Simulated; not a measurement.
**Mo3S4: Coordination and ³³S quadrupole coupling**

Cell: a structure deposited in the COD whose atoms were relaxed with PBE, the cell held.

Space group R-3:H (No. 148); a = 9.2000, c = 10.8800 Å, γ = 120.00°.

| site | Wyckoff | site symmetry | x | y | z |
| --- | --- | --- | --- | --- | --- |
| Mo | 18f | 1 | 0.8225 | 0.8385 | 0.3894 |
| S7 | 6c | 3. | 0.0000 | 0.0000 | 0.2194 |
| S9 | 18f | 1 | 0.9690 | 0.6825 | 0.4182 |

One atom of each set is listed; the run and its k-mesh use a cell of 14 atoms with edges of 6.43, 6.43, 6.43 Å.

Computed with an electronic-structure code: DFT, PBEsol, plane waves and PAW, scalar-relativistic, 420 eV cutoff, Γ-centred 6×6×6 k-points, Fermi–Dirac smearing 0.05 eV.

Q(³³S) = -69.40 mb.

Q: Order the S environments from the weakest to the strongest quadrupole coupling.
A. S9: 4 Mo at 2.42–2.45 Å
B. S7: 3 Mo at 2.42 Å

A: B (2.21 MHz, η = 0.00), A (6.86 MHz, η = 0.92).

An axis of threefold or higher order runs through S7, so V_zz lies along it and η is zero.

The largest force is 0.3 eV/Å, so the atoms aren't at the calculated equilibrium and relaxing them would move these values. With no gap above 0.1 eV, as in a metal, the gradients can converge slowly in k. Without spin–orbit coupling (the program notes it for Mo) the gradients can shift by some per cent, and by up to a factor of two, as the program warns.

Cost: the run behind this (14 atoms in its input) took 26 s (wall time) on 4 threads of Intel Xeon Platinum 8259CL (Skylake/Cascade Lake), with a peak memory of 1.2 GiB. Launch command: `dft run input.yaml --threads 4 --pin off --max-ram 8192MiB --backend cpu --events-out ev --progress --plain --runs-dir out`. The host was shared, and the program was a development build.
